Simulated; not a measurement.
InAs (4H polytype) by several functionals

All numbers come from an electronic-structure code. No magnetic order. The prototype was imposed, so other structures may be more stable.

The cell is InAs, 4H polytype; cell and atoms were relaxed with r2SCAN. Space group P6_3mc (No. 186), hexagonal; conventional cell a = 4.315 Å, c = 14.132 Å, 28.49 Å³ an atom. In has 4 As at 2.64 Å; In has 4 As at 2.64–2.65 Å; As has 4 In at 2.64 Å; As has 4 In at 2.64–2.65 Å.

Relaxed lattice by functional, symmetry kept:
```
functional  k mesh  a (Å)   c (Å)  volume (Å³/atom)
       PBE   6×6×2  4.372  14.314             29.61
    r2SCAN   6×6×2  4.315  14.132             28.49
```

Band edges at fixed r2SCAN geometry:

| level | k mesh | gap (eV) | kind | edges | least direct gap (eV) |
| --- | --- | --- | --- | --- | --- |
| PBE | 12×12×2 | 0 | – | – | – |
| PBE+SOC | 12×12×2 | 0.03 | direct | Γ | 0.03 |
| r2SCAN | 12×12×2 | 0.11 | direct | Γ | 0.11 |
| HSE06 | 6×6×2 | 0.38 | direct | Γ | 0.38 |

All runs use a smearing of 0.02 eV.
Wave cutoffs: 420 eV, 500 eV (r2SCAN). Gaps under 0.1 eV (PBE+SOC) can't be told from a closed one: the bands may be in normal order or already inverted, which a gap's size doesn't show.

HSE06 gives a direct gap of 0.38 eV at Γ. The PBE+SOC gap is direct at Γ: 0.03 eV. (With 0.02 eV of smearing so small a gap leaves both edges partly filled, and it could close between the points sampled.) With so small a gap spin-orbit coupling can invert the bands, which the size of the gap doesn't show: the edges may have crossed and parted again.

The levels disagree on the kind of gap: direct with PBE+SOC, r2SCAN, HSE06; zero gap with PBE.

Only the levels marked +SOC include spin-orbit coupling.

The meshes of the hybrids are coarse, so their gaps aren't converged to the digits shown.

Timing: 6 timed runs behind this (inputs of 8 atoms) needed 12 s to 1.7 min of wall time each (median 41 s), on 2 threads of AMD EPYC 7R13 (Zen 3), plus one NVIDIA H100 GPU for 2 of the runs. For example: PBE relaxation, 24 s on 2 threads; PBE band structure, 38 s on 2 threads; r2SCAN single point, 43 s on 2 threads; r2SCAN relaxation, 71 s on 2 threads; HSE06 single point, 1.7 min on one NVIDIA H100 GPU, with 2 threads. The times give a sense of scale, and aren't a controlled comparison. The hosts were shared, and the program was a development build.
